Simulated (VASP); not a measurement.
# SiO2 in VASP: a PBE single point

What does VASP give for fluorite SiO2, strained and with displaced atoms, the cell held fixed? Runs: PBE. This is a trial cell built on a prototype, not taken from a measured structure, and it needn't be the compound's ground state.

Program: VASP 6.6.1. PAW datasets, plane waves. Values at 0 K without nuclear motion; spin polarisation is off, and the phase may be a hypothetical one.

**1. The cell**

Space group P1 (No. 1), triclinic; a = 3.169 Å, b = 3.203 Å, c = 3.206 Å, α = 61.2°, β = 61.1°, γ = 60.7° in the conventional setting, 7.84 Å³ an atom. Near Si stand 7 O at 1.80–2.08 Å; near O stand 3 Si at 1.80–1.99 Å; near O stand 4 Si at 1.85–2.08 Å and 1 O at 2.10 Å.

Structure file:

```cif
data_structure
_symmetry_space_group_name_H-M 'P 1'
_symmetry_Int_Tables_number 1
_cell_length_a 3.1693
_cell_length_b 3.2062
_cell_length_c 3.2031
_cell_angle_alpha 61.214
_cell_angle_beta 60.681
_cell_angle_gamma 61.100
_cell_volume 23.53
loop_
_atom_site_label
_atom_site_type_symbol
_atom_site_fract_x
_atom_site_fract_y
_atom_site_fract_z
_atom_site_occupancy
Si1 Si 0.94350 0.97230 0.03700 1
O1 O 0.18750 0.15990 0.35750 1
O2 O 0.73680 0.68680 0.81670 1
```

**2. PBE at this geometry**

Contents of INCAR:

```
ENCUT = 520.000000
SIGMA = 0.020000
EDIFF = 1.00e-07
GGA = PE
PREC = Accurate
IBRION = -1
ISIF = 2
ISMEAR = -1
NBANDS = 15
NELM = 120
NSW = 0
LASPH = .TRUE.
LCHARG = .FALSE.
LWAVE = .FALSE.
LREAL = .FALSE.
```

Contents of KPOINTS:

```
KPOINTS created by Atomic Simulation Environment
0
Gamma
8 8 8
0 0 0
```

Contents of POSCAR:

```
Si O
 1.0000000000000000
    -0.0180000000000000    2.2475999999999998    2.2343999999999999
     2.2707999999999999   -0.0466000000000000    2.2629999999999999
     2.2621000000000002    2.2675000000000001   -0.0379000000000000
 Si  O
   1   2
Cartesian
  2.2746135400000003  2.1591989200000001  4.3070690000000003
  1.1684266700000001  1.2246049100000000  0.7672544500000000
  3.3937801099999998  3.4758940500000000  3.1695813899999998
```

The run uses the recommended PBE PAW datasets (16 valence electrons a neutral cell).

The run is started by

```sh
> mpirun -np 1 vasp_std
```

Printed to the terminal (iteration lines stand in OSZICAR):

```text
POSCAR found type information on POSCAR SiO
 POSCAR found :  2 types and       3 ions
 LDA part: xc-table for (Slater+PW92), standard interpolation
 POSCAR, INCAR and KPOINTS ok, starting setup
 FFT: planning ... GRIDC
 FFT: planning ... GRID_SOFT
 FFT: planning ... GRID
 WAVECAR not read
 entering main loop
```

OSZICAR:

```text
N       E                     dE             d eps       ncg     rms          rms(c)
DAV:   1     0.517637720019E+02    0.51764E+02   -0.86887E+03  8024   0.101E+03
DAV:   2    -0.203596252965E+02   -0.72123E+02   -0.65380E+02 10175   0.221E+02
DAV:   3    -0.225001120256E+02   -0.21405E+01   -0.21346E+01  9669   0.364E+01
DAV:   4    -0.225075687272E+02   -0.74567E-02   -0.74563E-02  9858   0.256E+00
DAV:   5    -0.225076077855E+02   -0.39058E-04   -0.39058E-04  9669   0.177E-01    0.113E+01
DAV:   6    -0.196691112709E+02    0.28385E+01   -0.54968E+00  8241   0.218E+01    0.423E+00
DAV:   7    -0.196710195266E+02   -0.19083E-02   -0.26862E-01 10383   0.424E+00    0.179E+00
DAV:   8    -0.196675297399E+02    0.34898E-02   -0.15815E-02  8409   0.135E+00    0.522E-01
DAV:   9    -0.196689914890E+02   -0.14617E-02   -0.27418E-03  9382   0.523E-01    0.172E-01
DAV:  10    -0.196692166543E+02   -0.22517E-03   -0.40559E-04  8990   0.166E-01    0.356E-02
DAV:  11    -0.196692320650E+02   -0.15411E-04   -0.19136E-05 10523   0.512E-02    0.936E-03
DAV:  12    -0.196692347981E+02   -0.27330E-05   -0.70416E-06  8969   0.251E-02    0.575E-03
DAV:  13    -0.196692359749E+02   -0.11768E-05   -0.21691E-06  9032   0.119E-02    0.255E-03
DAV:  14    -0.196692360135E+02   -0.38647E-07   -0.61102E-08  8175   0.243E-03
   1 F= -.19669236E+02 E0= -.19669236E+02  d E =-.260714E-12
```

OUTCAR, selected sections:

```text
k-points           NKPTS =    260   k-points in BZ     NKDIM =    260   number of bands    NBANDS=     15

   NELECT =      16.0000    total number of electrons

   dimension x,y,z NGX =    24 NGY =   24 NGZ =   24
   dimension x,y,z NGXF=    48 NGYF=   48 NGZF=   48

  energy-cutoff  :      520.00
  volume of cell :       23.53
      direct lattice vectors                 reciprocal lattice vectors
    -0.018000000  2.247600000  2.234400000    -0.217982704  0.221195733  0.223288928
     2.270800000 -0.046600000  2.263000000     0.218921834 -0.214760196  0.217792521
     2.262100000  2.267500000 -0.037900000     0.220568769  0.217346260 -0.216853391

 k-points in reciprocal lattice and weights: KPOINTS created by Atomic Simulation Env
   0.00000000  0.00000000  0.00000000       0.002
   0.12500000  0.00000000  0.00000000       0.004
   0.25000000  0.00000000  0.00000000       0.004
   0.37500000  0.00000000  0.00000000       0.004
   0.50000000  0.00000000  0.00000000       0.002
   0.00000000  0.12500000 -0.00000000       0.004
   0.12500000  0.12500000 -0.00000000       0.004
   0.25000000  0.12500000  0.00000000       0.004
[... 252 more k-points ...]

 E-fermi :  10.1197

 k-point     1 :       0.0000    0.0000    0.0000
  band No.  band energies     occupation
      1     -13.5008      2.00000
      2      -6.6925      2.00000
      3       3.2728      2.00000
      4       3.4501      2.00000
      5       3.9007      2.00000
      6       6.4160      2.00000
      7       7.5189      2.00000
      8       7.7150      2.00000
      9      11.3658      0.00000
     10      14.5403      0.00000
     11      15.3897      0.00000
     12      16.5357      0.00000
     13      21.9043      0.00000
     14      22.2926      0.00000
     15      24.0058      0.00000

 k-point     2 :       0.1250    0.0000    0.0000
  band No.  band energies     occupation
      1     -13.2844      2.00000
      2      -6.9699      2.00000
      3       3.2466      2.00000
      4       3.4683      2.00000
      5       3.7748      2.00000
      6       6.1844      2.00000
      7       6.7633      2.00000
      8       7.3461      2.00000
      9      12.1955      0.00000
     10      14.8816      0.00000
     11      15.7784      0.00000
     12      16.9527      0.00000
     13      22.3165      0.00000
     14      22.6298      0.00000
     15      24.8978      0.00000

 k-point     3 :       0.2500    0.0000    0.0000
  band No.  band energies     occupation
      1     -12.6591      2.00000
      2      -7.7500      2.00000
      3       3.1432      2.00000
      4       3.4948      2.00000
      5       3.6253      2.00000
      6       5.2325      2.00000
      7       5.8726      2.00000
      8       6.6171      2.00000
      9      13.2753      0.00000
     10      16.2101      0.00000
     11      16.9117      0.00000
     12      18.1077      0.00000
     13      23.1326      0.00000
     14      23.4098      0.00000
     15      26.1702      0.00000

 k-point     4 :       0.3750    0.0000    0.0000
  band No.  band energies     occupation
      1     -11.7161      2.00000
      2      -8.8580      2.00000
      3       2.9772      2.00000
      4       3.4796      2.00000
      5       3.8177      2.00000
      6       4.2431      2.00000
      7       5.2913      2.00000
      8       5.8464      2.00000
      9      14.1010      0.00000
     10      17.9286      0.00000
     11      18.3724      0.00000
     12      19.7223      0.00000
     13      23.4141      0.00000
     14      23.9132      0.00000
     15      25.9007      0.00000

 k-point     5 :       0.5000    0.0000    0.0000
  band No.  band energies     occupation
      1     -10.9421      2.00000
      2      -9.7034      2.00000
      3       2.9288      2.00000
      4       3.5376      2.00000
      5       3.7486      2.00000
      6       4.0824      2.00000
      7       4.9832      2.00000
      8       5.4922      2.00000
      9      14.4799      0.00000
     10      18.8319      0.00000
     11      19.0813      0.00000
     12      20.7657      0.00000
     13      23.0989      0.00000
     14      23.8966      0.00000
     15      25.4910      0.00000

 k-point     6 :       0.0000    0.1250   -0.0000
  band No.  band energies     occupation
      1     -13.2879      2.00000
      2      -6.9920      2.00000
      3       3.2201      2.00000
      4       3.4160      2.00000
      5       3.8821      2.00000
      6       6.2251      2.00000
      7       6.8795      2.00000
      8       7.2858      2.00000
      9      12.2506      0.00000
     10      14.8745      0.00000
     11      15.6749      0.00000
     12      16.9269      0.00000
     13      22.2776      0.00000
     14      22.7144      0.00000
     15      24.8154      0.00000

 k-point     7 :       0.1250    0.1250   -0.0000
  band No.  band energies     occupation
      1     -13.2054      2.00000
      2      -7.0621      2.00000
      3       2.8992      2.00000
      4       3.3302      2.00000
      5       4.1184      2.00000
      6       5.6138      2.00000
      7       6.8365      2.00000
      8       7.8507      2.00000
      9      12.3557      0.00000
     10      14.7392      0.00000
     11      15.6700      0.00000
     12      17.4216      0.00000
     13      22.3871      0.00000
     14      22.7127      0.00000
     15      25.2169      0.00000

 k-point     8 :       0.2500    0.1250    0.0000
  band No.  band energies     occupation
      1     -12.7108      2.00000
      2      -7.6071      2.00000
      3       2.5138      2.00000
      4       2.9003      2.00000
      5       3.9249      2.00000
      6       4.9988      2.00000
      7       6.8419      2.00000
      8       7.4881      2.00000
      9      12.9153      0.00000
     10      15.2401      0.00000
     11      16.9541      0.00000
     12      18.5786      0.00000
     13      22.9032      0.00000
     14      23.1736      0.00000
     15      26.7039      0.00000

[... the tables of k-points 9 to 260 left out ...]

  Total        0.8210862      0.8280970      3.7672641     -0.4640422     -0.7524108     -0.0058801
  in kB       55.9035046     56.3808350    256.4934866    -31.5942288    -51.2277485     -0.4003433
  external PRESSURE =     122.9259420 kB  Pullay stress =       0.0000000 kB

 POSITION                                       TOTAL-FORCE (eV/Angst)
 -----------------------------------------------------------------------------------
      2.27461      2.15920      4.30707         0.610471      0.718350     -0.284890
      1.16843      1.22460      0.76725        -0.917562     -0.355725      2.447394
      3.39378      3.47589      3.16958         0.307091     -0.362625     -2.162503
 -----------------------------------------------------------------------------------
    total drift:                                0.000123     -0.000124     -0.000009

  FREE ENERGIE OF THE ION-ELECTRON SYSTEM (eV)
  ---------------------------------------------------
  free  energy   TOTEN  =       -19.6692360135 eV

  energy  without entropy=      -19.6692360135  energy(sigma->0) =      -19.66923601
```

Wall time 24 s (1 MPI rank of Intel Xeon 6975P-C, shared host); peak memory 0.2 GiB.

The PBE gap is 1.58 eV, direct at (0.50, 0.50, 0.00) among the points of the k mesh. Pressure: 12.29 GPa, and the largest force is 2.638 eV/Å, on atom 2 (O).

**3. Summary**

```
level  gap (eV)  pressure (GPa)  largest force (eV/Å)
  PBE     1.58*           12.29                 2.638
```

A star marks a gap among the mesh's points alone.

What this shows: Forces up to 2.64 eV/Å (PBE) show atoms off their equilibrium places at that level.
